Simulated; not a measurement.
**6 guesses for BaHf₃H₂ and where they end**

Theory: DFT PBE, scalar-relativistic, plane waves, PAW. Settings: cutoff 420 eV, Γ-centred meshes spaced at most about 0.3 Å⁻¹, and about 0.25 Å⁻¹ or finer for metals (2π included), Gaussian smearing. No spin polarisation in the final relaxations.

Each guess was relaxed in cell and atoms at zero pressure, within the symmetry of its start. Temperature and zero-point effects are left out. Coordination counts H atoms around Ba and Hf (those within 1.25 times the shortest such distance or 1.15 times the sum of covalent radii, 1.27 where that leaves under three; the shortest distance is added where it exceeds 1.18 times the sum of covalent radii; a slash parts the counts of unlike sites).

```
guess      made from  start group  V start (Å³/atom)  end group  V end (Å³/atom)             coordination at the end  gap on mesh (eV)  E over the lowest end (meV/atom)
    1  TlAg3Te2 type         Cmmm               19.3       Cmmm             25.5             Ba 4, Hf 4/4 from 3.7 Å                 0                               756
    2    random cell       P4/mmm               29.4     P4/mmm             19.6  Ba 8 from 3.8 Å, Hf 4/8 from 3.8 Å                 0                               492
    3  Li3Tl2Cd type       P4/mmm               17.7          ?                ?                                   ?                 ?                                 ?
    4    random cell       I4/mmm               20.9     I4/mmm             17.9                        Ba 4, Hf 2/4                 0                                 0
    5  Li3GdBi2 type        P-3m1               20.8      P-3m1             23.9             Ba 6, Hf 1/6 from 3.9 Å                 0                                39
    6   LaB2Ru3 type       P6/mmm               17.6     P6/mmm             18.0               Ba 6 from 3.7 Å, Hf 4                 0                               124
```

Guess 3 as it starts:

```
CELL_PARAMETERS angstrom
3.27577 0.00000 0.00000
0.00000 3.27577 0.00000
0.00000 0.00000 9.91784
ATOMIC_POSITIONS crystal
Ba 0.50000 0.50000 0.00000
Hf 0.00000 0.00000 0.83907
Hf 0.00000 0.00000 0.16093
Hf 0.00000 0.00000 0.50000
H 0.50000 0.50000 0.32482
H 0.50000 0.50000 0.67518
```

Task: Fill in the missing row: what does this guess relax into, and where does it rank?

Result: It ends in space group P4/mmm (No. 123), with a = 3.097 Å, c = 11.842 Å, 18.9 Å³/atom and no gap. It lies 128 meV/atom over the lowest end, within the noise of guess 6 and below guess 2. Counting H atoms around Ba and Hf, this end has Ba 2, Hf 4/8 from 3.9 Å and the lowest (guess 4) has Ba 4, Hf 2/4.

```cif
data_structure
_symmetry_space_group_name_H-M 'P4/mmm'
_symmetry_Int_Tables_number 123
_cell_length_a 3.0971
_cell_length_b 3.0971
_cell_length_c 11.8419
_cell_angle_alpha 90.000
_cell_angle_beta 90.000
_cell_angle_gamma 90.000
_cell_volume 113.59
loop_
_atom_site_label
_atom_site_type_symbol
_atom_site_symmetry_multiplicity
_atom_site_Wyckoff_symbol
_atom_site_fract_x
_atom_site_fract_y
_atom_site_fract_z
_atom_site_occupancy
Ba1 Ba 1 c 0.50000 0.50000 0.00000 1
Hf1 Hf 2 g 0.00000 0.00000 0.74193 1
Hf2 Hf 1 b 0.00000 0.00000 0.50000 1
H1 H 2 h 0.50000 0.50000 0.22668 1
```

Energies over the elements count from the elements' standard structures at the same level (H₂ as a molecule), with no fitted energy shifts.

Task: Is the lowest end bound against the elements?

Result: No: its formation energy is +0.25 eV/atom. The separate elements lie lower, so it is unstable against them.

For metals, differences of a few meV/atom aren't resolved. These runs have no spin–orbit coupling, which can matter for Hf. A magnetic state wasn't ruled out in cells without spin, among them Cmmm. With hydrogen, zero-point motion can shift formation energies by some tens of meV/atom. Cells relaxed within their symmetry can be saddle points. A lower structure may well exist outside this small set. Some candidate types were left out of the draw beforehand, so a known form may be missing.

Timing: 6 of the runs behind this (PBE cell relaxation; inputs of 6 atoms) took 2 to 6.8 min of wall time each (median 3.4 min), on one thread of Intel Xeon Platinum 8259CL (Skylake/Cascade Lake). Launch command: `dft run input.yaml --threads 1 --pin off --max-ram 2560MiB --backend cpu --events-out ev --progress --plain --runs-dir out`. The hosts were shared, so the times are rough. The program was a development build.
